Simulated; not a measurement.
An input:

```yaml
crystal:
  lattice:
    - [3.1369556615, 0.0, 0.0]
    - [-1.5684778308, 2.7166832934, 0.0]
    - [0.0, 0.0, 10.2437865573]
  atoms:
    - { symbol: Ga, position: [1.0, 1.0, 0.0] }
    - { symbol: Ga, position: [0.0, 0.0, 0.5] }
    - { symbol: Ga, position: [0.3333333333, 0.6666666667, 0.25] }
    - { symbol: Ga, position: [0.6666666667, 0.3333333333, 0.75] }
hamiltonian:
  xc: revpbe
  pseudopotentials:
    kind: paw
    paw:
      Ga: "pseudopotentials/Ga.paw"
basis:
  ecutwfc: 420
  fft_grid_basis: typed
kpoints:
  mp_grid: { grid: [13, 13, 4], shift: [0, 0, 0] }
magnetization:
  spin_polarized: false
scf:
  occupations: { method: fermi_dirac, width: 0.1 }
  lower_state_search: "off"
output:
  stress: true
```

and its output:

```
Engine: dft, aarch64-unknown-linux-gnu
Pseudopotentials: kind: paw
Pseudopotential: Ga, paw, valence charge 13, recommended cutoff 420 eV (normal) 
Functional definition: revPBE
  parameter kappa = 1.245
  parameter beta = 0.06672455060314922
  exchange = pbe_x(kappa = kappa, mu = beta*pi^2/3)
  correlation = pbe_c(beta = beta)
Crystal: 4 atoms, lattice volume = 87.299 Å³
Basis set: ecut = 420 eV, 1679 PW (Γ)
Bands: 30, of which v1, the nominal top of the filled ones, is band 26 counted from 1 (25 counted from 0)
Symmetry: 24 space group operations
Space group: P63/mmc (ITA 194), of the structure as read, at distance tolerance 4.4e-5 Å
k-points: 63 of 676
Non-local potential: Ga, projectors of the file, l = 0: 2, l = 1: 2, l = 2: 3, l = 3: 1
PAW form: soft (Blöchl's): semilocal exchange-correlation on the pseudo side does not see the compensation charge
PAW frozen core: Ga, regenerated for the run's functional, and the local potential with it (the file was generated under x = pbe(κ = 0.804, μ = 0.2195149727645171), c = pbe(β = 0.06672455060314922))
PAW one-centre angular grid: Ga, 590 points (default); XC on 64 Gauss nodes
Initial density: superposition of atomic densities (neutral atoms: chi_scale 0, normalization atom), corrected by the library's trained network
Initial wavefunctions: pseudopotential atomic-orbital guess
Functional: x = revpbe(κ = 1.245, μ = 0.2195149727645171), c = pbe(β = 0.06672455060314922)
SCF iter   1: F=—  HF=-15147.809238 eV  |F-HF|=—  |Δ(HF+E_count)|=         —  Δρ=4.32e-3  dr2=5.97e-3  ethr=1.77e-3  ⟨swp⟩=5.5  Hψ=14682  notcnv=0  defer=17
automatic band count: the SCF goes on with 34 bands, as 30 were too few: the levels above may hold too much charge
SCF iter   2: F=—  HF=-15147.807187 eV  |F-HF|=—  |Δ(HF+E_count)|=   2.05e-3  Δρ=1.82e-3  dr2=1.90e-3  ethr=1.15e-5  ⟨swp⟩=2.0  Hψ=4011  notcnv=0  defer=20
SCF iter   3: F=—  HF=-15147.806989 eV  |F-HF|=—  |Δ(HF+E_count)|=   1.98e-4  Δρ=1.13e-3  dr2=6.54e-4  ethr=3.66e-6  ⟨swp⟩=2.0  Hψ=3681  notcnv=0  defer=20
SCF iter   4: F=—  HF=-15147.806933 eV  |F-HF|=—  |Δ(HF+E_count)|=   5.59e-5  Δρ=1.76e-4  dr2=3.73e-5  ethr=1.26e-6  ⟨swp⟩=2.0  Hψ=3707  notcnv=0  defer=20
SCF iter   5: F=—  HF=-15147.806927 eV  |F-HF|=—  |Δ(HF+E_count)|=   6.56e-6  Δρ=4.40e-5  dr2=9.55e-7  ethr=7.17e-8  ⟨swp⟩=3.0  Hψ=3791  notcnv=0  defer=20
SCF iter   6: F=-15147.806926 eV  HF=-15147.806926 eV  |F-HF|=5.05e-8  |Δ(HF+E_count)|=   4.68e-7  Δρ=1.12e-5  dr2=8.39e-8  ethr=1.92e-10  ⟨swp⟩=3.0  Hψ=9039  notcnv=0
SCF 1 converged in 6 iterations: F = -15147.806926 eV  dr2 = 8.39e-8
SCF converged after 6 iterations
Free energy (F): -15147.806926 eV
Harris-Foulkes:  -15147.806926 eV  (|F-HF|=5.05e-8)
Internal energy: -15147.747029 eV  (E = F + TS)
E sigma→0 (E₀):  -15147.776978 eV
Entropy (-TS):   -0.059897 eV (-14.974 meV/atom)
Fermi energy:    7.999830 eV
--- Per-component energies (eV) ---
  E_band       = -223.112109
  E_kinetic    = 452.138819
  E_local      = -7533.573699  (includes V_loc(G=0)·N_el)
  E_nonlocal   = 1687.705646
  E_hartree    = 3508.349902
  E_xc         = -274.607818
  E_vxc        = -227.526715  (∫ρ·V_xc dr)
  E_paw        = -7957.221748  (= ΣΔE_a)
  E_vpaw       = -1618.535897  (= ΣTr[D̂ρ^β])
  E_aug_tail   = -0.000472  (compensation charges beyond the density's cutoff)
  E_ewald      = -5030.180183
  E_core_change = -0.357476  (= ΣΔE_core)
  E_smearing   = -0.059897  (= −TS)
  E_closure    = -0.000000  (closes the sum)
  Σ components = -15147.806926   (vs F -15147.806926, Δ=0.00e0)
--- Stress (GPa, compression-positive) ---
       -3.841442       0.000000      -0.000000
        0.000000      -3.841442       0.000000
       -0.000000       0.000000      -3.652896
  P = ⅓ Tr σ = -3.7786 GPa (-37.786 kbar)
```

Command:

```sh
dft run input.yaml --threads 2 --pin off --max-ram 5120MiB --backend cpu --events-out ev --progress --plain --runs-dir out
```

On 2 threads of Arm Neoverse V2 (shared host) this took about 3.8 s of wall time and 7.5 s of CPU time.
